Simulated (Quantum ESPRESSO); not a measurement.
Crystal: Al2Cl.

```
CELL_PARAMETERS angstrom
0.00000 2.96262 2.96262
2.96262 0.00000 2.96262
2.96262 2.96262 0.00000
ATOMIC_POSITIONS crystal
Al 0.25000 0.25000 0.25000
Al 0.75000 0.75000 0.75000
Cl 0.00000 0.00000 0.00000
```

The cell was built by a generator and needn't be a form met in nature.

| Item | Value |
| --- | --- |
| Program | Quantum ESPRESSO 7.5 |
| Task | phonons |
| Functional | PBE |
| Potentials or basis | SPMS 1.0 PBE |
| Cutoff | 707 eV |
| Density cutoff | 2830 eV |
| k mesh | 6 × 6 × 6, shifted |
| Occupations | fermi-dirac, width 0.05 eV |
| Spin | no spin polarisation |
| Mixing beta | 0.5 |
| Most SCF iterations | 120 |
| SCF threshold | 6e-10 Ry |

The cell and the atoms were relaxed first, to 27.89 Å³/atom (a = 4.909 Å, b = 4.909 Å, c = 4.909 Å, α = 60.00°, β = 60.00°, γ = 60.00°), and the response was taken there.

**Question.** What is the highest optical frequency at the zone centre?

**Answer.** 69i cm⁻¹, a mode of symmetry T2g (Raman).

Optical modes at Γ, degenerate ones joined:
| cm⁻¹ | components | symmetry | active in |
| --- | --- | --- | --- |
| 152i | 3 | T1u | IR |
| 69i | 3 | T2g | Raman |

Caveat: the k mesh is coarse; the mesh is thin for the phonons of a metal; some modes are imaginary; the volume moved by over 15 % at a fixed basis, so the end points are rough; an odd number of electrons without spin polarisation forces a metal; a magnetic or distorted state may lie lower.

Run time: the PBE phonon run behind this took 8.5 min on one thread of Arm Neoverse V2. The host was shared, so the time is rough.
